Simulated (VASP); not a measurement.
# BN₂H₅: convergence, constrained molecular dynamics

BN₂H₅, molecule in box, 8 atoms in the cell. PBE, constrained or biased molecular dynamics; PAW potentials N, B, H (PBE set). VASP 6.6.1.

Wanted: energy drift within 1 meV/atom/ps; energy fluctuation within 1 meV/atom.

Held coordinates: all bonds to hydrogen; Force field (from an earlier run): trained on the fly.

POSCAR:
```
BH5N2
   1.00000000000000
     9.5000000000000000    0.0000000000000000    0.0000000000000000
     0.0000000000000000    9.5000000000000000    0.0000000000000000
     0.0000000000000000    0.0000000000000000    9.0000000000000000
  N               B               H
     2     1     5
Direct
     0.3772781520257208    0.5530362562850654    0.4379959376186408
     0.5925543945773121    0.4455404167716279    0.5478383514980487
     0.4959535370878185    0.5584676653020185    0.5333705968756142
     0.3522498146637810    0.4699407915164344    0.3722013483049513
     0.3093899570324214    0.6346424469571539    0.4284046925147110
     0.5156259283973889    0.6636754142336536    0.6052981901992829
     0.6765876455136540    0.4507045867745059    0.6167313242913586
     0.5848342507019131    0.3524555821595352    0.4930706586973959
```

## Time step (fs)

| Time step (fs) | Energy drift (meV/atom/ps) | Energy fluctuation (meV/atom) | Time (s) |
|---|---|---|---|
| 4 | 0.0 | 0.7 | 3.4 |
| 3 | 0.0 | 0.4 | 4.7 |
| 2 | 0.0 | 0.2 | 6.5 |
| 1.5 | 0.0 | 0.1 | 9.0 |
| 1 | 0.0 | 0.0 | 14 |
| 0.5 (reference) | 0.0 | 0.0 | 24 |

Chosen: 3, the loosest value from which every tighter one stays within half of the tolerance.

## All choices together

| Input | Energy drift (meV/atom/ps) | Energy fluctuation (meV/atom) | Time (s) |
|---|---|---|---|
| no constraints at a long step (naive) | no result | no result | 0.9 |
| chosen settings | 0.0 | 0.4 | 4.7 |
| reference settings throughout | 0.0 | 0.0 | 24 |

The tolerance is met.

## The input

INCAR:
```
  PREC = Normal
  ENCUT = 400
  ISYM = 0
  ISMEAR = 0
  SIGMA = 0.05
  LWAVE = False
  LCHARG = False
  ML_LMLFF = True
  ML_MODE = run
  NWRITE = 0
  IBRION = 0
  ISIF = 2
  TEBEG = 300
  POTIM = 3.0
  RANDOM_SEED = 664920 0 0
  MDALGO = 1
  ANDERSEN_PROB = 0.0
  SHAKETOL = 1E-6
  NSW = 3330
  ML_OUTBLOCK = 10
```

KPOINTS:
```
k-points
0
Gamma
  1 1 1
```

ICONST:
```
R 1 4 0
R 1 5 0
R 2 8 0
R 2 7 0
R 3 6 0
```

Commands:
```
cat potpaw_PBE.64/N/POTCAR potpaw_PBE.64/B/POTCAR potpaw_PBE.64/H/POTCAR > POTCAR
cp ../ML_FF ML_FF
cp ../POSCAR.min POSCAR
mpirun -np 4 vasp_gam > vasp.out
```

Limits: ML_FF is the force field of an earlier training run on this subject; POSCAR.min is its relaxed minimum; no thermostat acts, so the chosen run averages 172 K and not 300 K; forces come from a force field fitted to DFT on this subject alone.

The chosen input took VASP 6.6.1 4.7 s on 4 cores (AMD EPYC 7R13 (Zen 3)), a shared host.
